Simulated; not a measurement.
**Cl started on an O site next to a Ti vacancy in rutile TiO2, 71 atoms, charge −2**

All numbers come from an electronic-structure code (PAW, plane waves, no spin–orbit coupling) at the single k point (¼, ¼, ¼) without its symmetry partners. The atoms were relaxed with PBEsol in a fixed cell; other functionals are single points on those atoms unless said otherwise. The valence top and gap of the host come from its small cell on a dense mesh, with the band extrema sought between the mesh points, lined up by the mean potential, PBEsol gap 1.87 eV, r²SCAN gap 2.24 eV. The charge correction uses an assumed dielectric constant of 100.

Cell: a = 9.183 Å, b = 9.183 Å, c = 8.817 Å, α = 90.00°, β = 90.00°, γ = 90.00°.

Nearest atoms after relaxation, from the placed atom (for vacancies from the middle of the vacant sites): Ti at 2.34 Å, Ti at 2.37 Å, O at 2.68 Å, O at 2.69 Å, O at 2.70 Å, O at 2.76 Å, O at 2.78 Å, O at 2.80 Å.

Chemical potentials μ are those of reference phases of the elements at zero temperature by the same functional (the usual solids, diamond for C, grey Sn, and the molecules H2, N2, O2, F2, Cl2, Br2 and S8).

| functional | E(defect) − E(host) − Σ nμ + q·E_VBM (eV) | monopole (eV) | alignment (eV) | formation energy at E_F = VBM (eV) | moment (μB) | wall time, shared host |
| --- | --- | --- | --- | --- | --- | --- |
| PBEsol | 13.22 | 0.09 | 0.61 | 13.92 | 1.0 | 13 s on NVIDIA GB200 (relaxation) |
| r²SCAN | 14.69 | 0.09 | 0.62 | 15.40 | 1.0 | 6.1 s on NVIDIA GB200 |

r²SCAN one-electron levels near the gap (the ten most localised at most), from the host's valence top, not corrected for the charge's images:

```
level (eV)  spin  filling  atoms sharing it  element of the atom with most weight
     -0.27  down     1.00              11.4                                    Cl
     -0.15    up     1.00              45.8                                spread
      0.00  down     0.00              26.9                                spread
      2.45    up     0.00              14.7                                    Ti
      2.45  down     0.00              14.9                                    Ti
      2.51  down     0.00              19.7                                    Ti
      2.52    up     0.00              19.6                                    Ti
```

The charge may sit partly in a band of the host, at the cell's one k point and not at the band edge; then the formation energy is too high and the charge correction doesn't apply as it stands.

PBEsol tends to spread a hole over several anions where a hybrid would trap it on one, and single points on PBEsol atoms lack that distortion.

All elements are taken at their own reference at once; growth conditions shift these energies, within the limits that competing phases set.

One k point and a cell of this size can leave errors of several tenths of an eV in such numbers.
